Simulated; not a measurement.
**PtRh: the effect of strain**

The system is PtRh.

```
Rh Pt
1.0
     0.00000    2.58333    2.58333
     2.55750    0.00000    2.58333
     2.55750    2.58333    0.00000
Rh Pt
1 1
Direct
  0.50000 0.50000 0.50000
  0.00000 0.00000 0.00000
```

The cell was built by a generator and needn't be a form met in nature.

The cell isn't the ideal one: strained by -1 %.

Alike in all runs:

- Program: an electronic-structure code
- Task: single point
- Functional: PBE
- Potentials or basis: built-in PAW
- Cutoff: 420 eV (not typed: the program's choice for these potentials)
- k mesh: 9 × 9 × 9
- Occupations: fermi-dirac, width 0.05 eV
- Spin: no spin polarisation

Problem. One run gave: pressure 2.1 GPa. Which strain did it use?
A. 0.01
B. 0.02
C. -0.01

Solution. C.

| strain | pressure (GPa) |
| --- | --- |
| -0.01 | 2.1 |
| 0.01 | -1.6 |
| 0.02 | -3.1 |

Timing: 3 timed runs behind this (PBE single point; inputs of 2 atoms) took 5.7 to 5.9 s of wall time each, on 2 threads of Intel Xeon Platinum 8259CL (Skylake/Cascade Lake). The hosts were shared, and the program was a development build.
